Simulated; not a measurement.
Below is a relaxed structure of GaP. The cell was found from a structure generator's guess, not taken from experiment.

Level of theory: DFT PBE, scalar-relativistic, plane waves, PAW. Cutoff 420 eV, Γ-centred mesh, Gaussian smearing, no spin polarisation.

```cif
data_structure
_symmetry_space_group_name_H-M 'P 1'
_symmetry_Int_Tables_number 1
_cell_length_a 3.8180
_cell_length_b 3.8180
_cell_length_c 6.3262
_cell_angle_alpha 90.000
_cell_angle_beta 90.000
_cell_angle_gamma 120.000
_cell_volume 79.86
loop_
_atom_site_label
_atom_site_type_symbol
_atom_site_fract_x
_atom_site_fract_y
_atom_site_fract_z
_atom_site_occupancy
Ga1 Ga 0.33333 0.66667 0.67371 1
Ga2 Ga 0.66667 0.33333 0.32629 1
P1 P 0.00000 0.00000 0.82648 1
P2 P 0.00000 0.00000 0.17352 1
```

Energies over the elements count from the elements' standard structures at the same level, with no fitted energy shifts. The references include black phosphorus.

Question: Find its symmetry and describe it.

Answer: P-3m1 (No. 164). Conventional cell: a = 3.818 Å, c = 6.326 Å. Around Ga lie 3 P at 2.41 Å; P is surrounded by 1 P at 2.20 Å and 3 Ga at 2.41 Å.

Question: How far does it lie from the elements in energy?

Answer: −0.10 eV/atom. A negative formation energy is needed for stability but isn't enough: competing phases decide.

Question: Is it a metal?

Answer: Yes, bands cross the Fermi level on the 12×12×8 mesh.

Question: From what recipe could a structure generator have reached it?

Answer: One such recipe: 4-, 6-connected net, elements by coordination (P-3m1, No. 164). Other recipes can lead to the same cell.

The last run used a 12×12×8 mesh (in the run's order of axes) for its 4-atom cell and Gaussian smearing of 0.10 eV. Weakly bound directions are ill-defined at this level, which has no dispersion term. The reference form of P is held partly by dispersion forces, which this level lacks. A later test with randomly moved atoms led to a structure 205 meV/atom lower, so this end is a saddle point or a shallow minimum.

Wall time of the runs with 4 atoms in the input, where recorded: PBE single point, 2.5 s; PBE cell relaxation (2 runs), 22 to 53 s each. They ran on one thread of Intel Xeon Platinum 8488C (Sapphire Rapids). Launch command: `dft run input.yaml --threads 1 --pin off --max-ram 2560MiB --backend cpu --events-out ev --progress --plain --runs-dir out`. The times give a sense of scale, and aren't a controlled comparison. The hosts were shared with other jobs. The program was a development build.
